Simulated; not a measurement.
**Field gradients at the nuclei in ZrO₂ at a changed volume**

The cell is a measured structure from the Crystallography Open Database (COD), relaxed with PBE at fixed cell and then changed (volume scaled by 0.96, ions relaxed).

```cif
data_ZrO2
_symmetry_space_group_name_H-M 'P4_2/nmc:1'
_symmetry_Int_Tables_number 137
_cell_length_a 3.5475
_cell_length_b 3.5475
_cell_length_c 5.1070
_cell_angle_alpha 90.000
_cell_angle_beta 90.000
_cell_angle_gamma 90.000
loop_
_atom_site_label
_atom_site_type_symbol
_atom_site_symmetry_multiplicity
_atom_site_Wyckoff_symbol
_atom_site_fract_x
_atom_site_fract_y
_atom_site_fract_z
Zr Zr 2 a 0.0000 0.0000 0.0000
O O 4 d 0.0000 0.5000 0.2088
```

One atom of each set is listed.

Computed with an electronic-structure code: DFT, PBE, plane waves and PAW, scalar-relativistic, 420 eV cutoff, Γ-centred 8×8×6 k-points, Fermi–Dirac smearing 0.02 eV.

Conventions: |V_zz| ≥ |V_yy| ≥ |V_xx|, η = (V_xx − V_yy)/V_zz, C_Q = eQV_zz/h.

⁹¹Zr: I = 5/2, Q = -176.0 mb; 17O: I = 5/2, Q = -25.58 mb. Quadrupole moments are those of Pyykkö's year-2017 table.

(1) Which values are expected at the nuclei?

Answers

(1) 

```
site  atoms          first shell  V_xx, V_yy, V_zz (10²¹ V/m²)     η  C_Q (MHz)
  Zr      2   8 O at 2.07–2.31 Å            -1.85, -1.85, 3.70  0.00      -15.7
   O      4  4 Zr at 2.07–2.31 Å            -0.19, -0.74, 0.93  0.59     -0.574
```

An axis of threefold or higher order runs through Zr, so V_zz lies along it and η is zero.

Without spin–orbit coupling (the program notes it for Zr) the gradients can shift by some per cent, and by up to a factor of two, as the program warns. At this changed cell the PBE pressure is 15 GPa.

The relaxation (4 steps) took 13 s of wall time (13 s of CPU time) and 0.51 GiB at its peak, on 1 thread of Intel Xeon 6975P-C (Granite Rapids) (x86_64; 16 cores open to the job, memory cap 3.0 GiB, no GPU), a shared host with a load of 0.6 a core.
